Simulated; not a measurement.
## CrP2H: reading a single point

```xyz
4
Lattice="3.4612 0.0000 0.0000 -1.7306 2.9975 0.0000 0.0000 -1.9983 5.2101" Properties=species:S:1:pos:R:3 pbc="T T T"
Cr    0.0000    0.0000    0.0000
P     1.7306   -0.9992    4.1681
P     0.0000    1.9983    1.1843
H     0.0000    1.9983    2.3987
```

Level: r2SCAN, no spin polarisation; 500 eV; 10×10×10 Γ-centred mesh; fermi-dirac occupations (width 0.1 eV); the program, fixed geometry.

Q: Where is the largest force?

A: The largest is on P3: 7.46 eV/Å, components (0.00, 0.00, -7.46). It makes 180° with the line to a nearest neighbour, H4 at 1.21 Å, pointing away from it.

Q: What is the formation energy?

A: 0.52 eV an atom against the elements' usual phases (free molecules for gases, crystals otherwise, with no correction for O₂ or N₂), so at this geometry it isn't bound against them. Relaxing would lower it.

Q: Is there a gap?

A: It is a metal, with about 4.1 states/eV a cell as the mean within 0.25 eV of the Fermi level, mostly Cr d (81 %) and P p (13 %).

Q: Which element gives electrons and which takes them?

A: Bader charges in e: Cr +0.89, P -0.44 to +0.21, H -0.66. In the mean Cr gives up most and H takes most.

Q: What does the stress say?

A: The pressure is 13.6 GPa (compression positive), so with the atoms held at these fractions the cell would first expand; the forces are large, so a full relaxation may end otherwise. The principal stresses -2.0, -2.0, 44.7 GPa differ, so its shape would change too.

Origin: a known structure type with other elements, at an estimated volume, so it need not be a known compound. Caveats: no spin polarisation, so a magnetic state may lie lower; atoms or cell far from equilibrium.

Run time: the run behind this (4 atoms in its input) took 56 s (wall time) on one thread (processor not recorded). The program was a development build.
